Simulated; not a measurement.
# Energy, volume and coordination in Pr3F

All numbers below come from DFT PBE, scalar-relativistic, plane waves, PAW, and for the lanthanide a 4f-in-core norm-conserving potential. All cells share a 660 eV cutoff and Γ-centred k meshes spaced at most about 0.3 Å⁻¹ (about 0.25 or finer for metals, 2π included). No spin polarisation.

Temperature and zero-point effects are left out. Rows are sorted by volume; energies count from the lowest form computed. Coordination counts Pr atoms around F (those within 1.25 times the shortest such distance or 1.15 times the sum of covalent radii, 1.27 where that leaves under three; a plus sign parts nearer from farther groups; the shortest distance is added where it exceeds 1.18 times the sum of covalent radii).

```csv
row,form,source,atoms,coordination,V (Å³/atom),gap on mesh (eV),ΔE (meV/atom)
1,Pm-3m,invented,4,F 12 from 3.4 Å,29.0,0,404
2,"BiF3 (D0_3) type, Fm-3m",invented,4,F 8+6 from 3.4 Å,29.6,0,521
3,Pm-3n,invented,8,F 12 from 3.5 Å,30.1,0,?
4,P6_3/mmc,invented,8,F 6,30.7,0,0
5,P4/mmm,invented,4,F 8 from 3.5 Å,31.1,0,471
```

The cell of row 3:

```yaml
crystal:
  lattice:
    - [6.22169, 0.00000, 0.00000]
    - [0.00000, 6.22169, 0.00000]
    - [0.00000, 0.00000, 6.22169]
  atoms:
    - { symbol: Pr, position: [0.25000, 0.00000, 0.50000] }
    - { symbol: Pr, position: [0.50000, 0.75000, 0.00000] }
    - { symbol: Pr, position: [0.75000, 0.00000, 0.50000] }
    - { symbol: Pr, position: [0.50000, 0.25000, 0.00000] }
    - { symbol: Pr, position: [0.00000, 0.50000, 0.75000] }
    - { symbol: Pr, position: [0.00000, 0.50000, 0.25000] }
    - { symbol: F, position: [0.00000, 0.00000, 0.00000] }
    - { symbol: F, position: [0.50000, 0.50000, 0.50000] }
```

Task: Estimate the missing energy, and say where the row ranks.

Result: 0.34 eV/atom, which puts it above row 4 and below row 1. Counting Pr atoms around F, row 3 has F 12 from 3.5 Å and the lowest form (row 4) has F 6.

An observed structure of this formula, if there is one, may be missing.

Cells relaxed within their symmetry can be saddle points. Some structure types and database cells were kept out of the candidates from the start, so a known form may be missing.

The lanthanide is trivalent by construction, without f bands, f moments or other valences.
